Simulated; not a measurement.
**⁶⁵Cu NMR of the central transition in CuHO**

Cell: a COD entry, its atoms then relaxed with PBE in this cell.

```
CELL_PARAMETERS angstrom
5.69990 0.00000 0.00000
-0.02469 5.87575 0.00000
-0.36163 -0.16023 8.05650
ATOMIC_POSITIONS crystal
Cu 0.53220 0.74281 0.37651
Cu 0.26097 0.99139 0.13483
Cu 0.25481 0.51014 0.11685
Cu 0.02961 0.74871 0.37828
Cu 0.76187 0.99459 0.63067
Cu 0.48743 0.75586 0.86983
Cu 0.25652 0.50108 0.61623
Cu 0.98342 0.75408 0.87505
H 0.67820 0.01352 0.18568
H 0.52950 0.34056 0.43057
H 0.97226 0.35874 0.29467
H 0.66288 0.48854 0.06094
H 0.17651 0.01713 0.58741
H 0.48353 0.15640 0.81187
H 0.95451 0.14485 0.96009
H 0.84797 0.48252 0.66796
O 0.96236 0.00583 0.02491
O 0.54589 0.01876 0.26007
O 0.51987 0.48180 0.98802
O 0.97222 0.49742 0.22956
O 0.03594 0.01507 0.51168
O 0.47613 0.02036 0.73913
O 0.53709 0.47587 0.50409
O 0.98979 0.48733 0.74211
```

Atom numbers follow the list; atoms alike are taken as one site, whose name carries the number of the first.

The numbers come from a DFT calculation (r2SCAN, plane waves and PAW, scalar-relativistic, 500 eV cutoff, Γ-centred 4×4×3 k-points, Fermi–Dirac smearing 0.02 eV).

⁶⁵Cu has I = 3/2 and Q = -204.0 mb (Pyykkö 2018); at 35.2 T its Larmor frequency is ν₀ = 426.0 MHz. Only the quadrupole interaction is simulated: positions count from each site's isotropic chemical shift, and shift anisotropy, dipolar and J coupling are left out.

Q: Give C_Q, η, the quadrupolar product P_Q = |C_Q|(1 + η²/3)^½, the second-order isotropic shift and the breadth of the pattern (static powder) for each Cu site.

A: 

```json
{"site": "Cu1", "first shell": "2 O at 1.89 Å, angle 176°", "C_Q (MHz)": "33.8", "η": "0.17", "P_Q (MHz)": "33.9", "δ_QIS (ppm)": "-158", "breadth (kHz)": "401"}
{"site": "Cu2", "first shell": "2 O at 1.88–1.89 Å, angle 171°", "C_Q (MHz)": "35.3", "η": "0.15", "P_Q (MHz)": "35.5", "δ_QIS (ppm)": "-173", "breadth (kHz)": "433"}
{"site": "Cu3", "first shell": "2 O at 1.88–1.89 Å, angle 171°", "C_Q (MHz)": "35.8", "η": "0.19", "P_Q (MHz)": "36.1", "δ_QIS (ppm)": "-179", "breadth (kHz)": "461"}
{"site": "Cu4", "first shell": "2 O at 1.88–1.90 Å, angle 170°", "C_Q (MHz)": "34.5", "η": "0.07", "P_Q (MHz)": "34.6", "δ_QIS (ppm)": "-165", "breadth (kHz)": "389"}
{"site": "Cu5", "first shell": "2 O at 1.87–1.89 Å, angle 171°", "C_Q (MHz)": "35.9", "η": "0.27", "P_Q (MHz)": "36.4", "δ_QIS (ppm)": "-182", "breadth (kHz)": "491"}
{"site": "Cu6", "first shell": "2 O at 1.89 Å, angle 175°", "C_Q (MHz)": "33.7", "η": "0.10", "P_Q (MHz)": "33.8", "δ_QIS (ppm)": "-157", "breadth (kHz)": "379"}
{"site": "Cu7", "first shell": "2 O at 1.87–1.88 Å, angle 172°", "C_Q (MHz)": "36.8", "η": "0.29", "P_Q (MHz)": "37.4", "δ_QIS (ppm)": "-192", "breadth (kHz)": "523"}
{"site": "Cu8", "first shell": "2 O at 1.88–1.90 Å, angle 174°", "C_Q (MHz)": "33.5", "η": "0.15", "P_Q (MHz)": "33.6", "δ_QIS (ppm)": "-156", "breadth (kHz)": "388"}
```

δ_QIS = −(ν_Q²/30ν₀²)[I(I+1) − 3/4](1 + η²/3) × 10⁶ ppm with ν_Q = 3|C_Q|/[2I(2I−1)]; it falls as 1/B₀² in ppm, and the breadth as 1/B₀ in kHz.

At Cu1, Cu2, Cu3, Cu4, Cu5 and Cu6 and others V_zz points along the line of its two bonds (within 3°) in each case.

At this cell the principal stresses reach 5 GPa in size with r2SCAN, which can matter for small gradients. The largest force is 0.4 eV/Å, so the atoms aren't at the calculated equilibrium and relaxing them would move these values. Semilocal functionals underestimate gradients at Cu(I) with two or three neighbours, in Cu₂O by a fifth to nearly a half.

Run time: the run behind this (24 atoms in its input) needed 3.2 min of wall time on 2 threads of Arm Neoverse V2, with a peak memory of 1.5 GiB. Launch command: `dft run input.yaml --threads 2 --pin off --max-ram 5120MiB --backend cpu --events-out ev --progress --plain --runs-dir out`. The host was shared, and the program was a development build.
